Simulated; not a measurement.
Method: DFT PBE, scalar-relativistic, plane waves, PAW. Settings: cutoff 420 eV, Γ-centred meshes spaced at most about 0.3 Å⁻¹, and about 0.25 Å⁻¹ or finer for metals (2π included), Gaussian smearing. Spin is collinear.

All energies are static (0 K, no zero-point motion).

Two relaxed structures of ZrVTe₃:

A. (parallel moments up to 2.1 μB)

```yaml
crystal:
  lattice:
    - [4.78820, 0.00000, 0.00000]
    - [0.00000, 4.78820, 0.00000]
    - [0.00000, 0.00000, 6.93294]
  atoms:
    - { symbol: Zr, position: [0.00000, 0.00000, 0.84412] }
    - { symbol: V, position: [0.50000, 0.50000, 0.41663] }
    - { symbol: Te, position: [0.50000, 0.00000, 0.59657] }
    - { symbol: Te, position: [0.00000, 0.50000, 0.59657] }
    - { symbol: Te, position: [0.50000, 0.50000, 0.03458] }
```

B. (parallel moments up to 1.8 μB, small opposite ones on other atoms)

```yaml
crystal:
  lattice:
    - [5.21253, 0.00000, 0.00000]
    - [0.00000, 5.21253, 0.00000]
    - [0.00000, 0.00000, 5.21253]
  atoms:
    - { symbol: Zr, position: [0.50000, 0.50000, 0.50000] }
    - { symbol: V, position: [0.00000, 0.00000, 0.00000] }
    - { symbol: Te, position: [0.00000, 0.00000, 0.50000] }
    - { symbol: Te, position: [0.50000, 0.00000, 0.00000] }
    - { symbol: Te, position: [0.00000, 0.50000, 0.00000] }
```

**Question.** Which is lower in energy, and by how much?

**Answer.** A is lower, by 0.39 eV/atom. A has space group P4mm (No. 99), 31.8 Å³/atom and no gap on its mesh; B has the cubic perovskite type, space group Pm-3m (No. 221), 28.3 Å³/atom and no gap. Counting Te atoms around V and Zr (those within 1.25 times the shortest such distance or 1.15 times the sum of covalent radii; a plus sign parts nearer from farther groups), A has Zr 4+4, V 5 and B has Zr 12, V 6. The lower one is the more open, so pressure narrows the difference. In A, Zr is surrounded by 4 Te at 2.95 Å and 4 Te at 3.63 Å; around V lie 5 Te at 2.65–2.70 Å; around Te on a site of symmetry 2mm lie 2 V at 2.70 Å and 2 Zr at 2.95 Å; 1 more site not described. In B, around Zr lie 12 Te at 3.69 Å; around V lie 6 Te at 2.61 Å; Te has 2 V at 2.61 Å, 4 Zr at 3.69 Å and 8 Te at 3.69 Å. Both come from invented guesses.

These runs have no spin–orbit coupling, which can matter for Te. Another magnetic order may lie lower. Cells relaxed within their symmetry can be saddle points.
